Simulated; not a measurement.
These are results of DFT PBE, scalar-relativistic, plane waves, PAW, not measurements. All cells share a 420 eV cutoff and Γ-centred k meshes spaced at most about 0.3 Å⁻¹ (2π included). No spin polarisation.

These are static total energies at zero pressure.

Two forms of Mg2Cd3S5 were relaxed alike.

A.

```
CELL_PARAMETERS angstrom
-1.90838 1.90838 13.52882
1.90838 -1.90838 13.52882
1.90838 1.90838 -13.52882
ATOMIC_POSITIONS crystal
Mg 0.79836 0.79836 0.00000
Mg 0.20164 0.20164 0.00000
Cd 0.39739 0.39739 0.00000
Cd 0.00000 0.00000 0.00000
Cd 0.60261 0.60261 0.00000
S 0.89629 0.89629 0.00000
S 0.50000 0.50000 0.00000
S 0.10371 0.10371 0.00000
S 0.70292 0.70292 0.00000
S 0.29708 0.29708 0.00000
```

B.

```
CELL_PARAMETERS angstrom
-1.90806 2.70138 9.55502
1.90806 -2.70138 9.55502
1.90806 2.70138 -9.55502
ATOMIC_POSITIONS crystal
Mg 0.09776 0.09776 0.00000
Mg 0.90224 0.90224 0.00000
Cd 0.70160 0.70160 0.00000
Cd 0.50000 0.50000 0.00000
Cd 0.29840 0.29840 0.00000
S 0.19413 0.69413 0.50000
S 0.60059 0.10059 0.50000
S 0.00000 0.50000 0.50000
S 0.39941 0.89941 0.50000
S 0.80587 0.30587 0.50000
```

Question: Which form is favoured at zero pressure, and by what margin per atom?

Answer: A is lower, by 4 meV/atom. A has Mg and Cd ordered on rock salt sites, space group I4/mmm (No. 139), 19.7 Å³/atom and a gap of 0.73 eV on its mesh; B has Mg and Cd ordered on rock salt sites, space group Immm (No. 71), 19.7 Å³/atom and a gap of 0.60 eV. In A, Mg has 6 S at 2.58–2.70 Å; around Cd on a site of symmetry 4mm lie 6 S at 2.70–2.78 Å; S on a site of symmetry 4mm is surrounded by 1 Mg at 2.65 Å and 5 Cd at 2.70–2.81 Å; 3 more sites not described. In B, Mg is surrounded by 6 S at 2.65–2.70 Å; Cd on a site of symmetry mm2 has 6 S at 2.71–2.76 Å; around S on a site of symmetry mm2 lie 2 Mg at 2.65 Å and 4 Cd at 2.71–2.76 Å; 3 more sites not described. Both come from invented guesses.

Kohn–Sham gaps at this level usually fall short of measured ones. Cells relaxed within their symmetry can be saddle points.
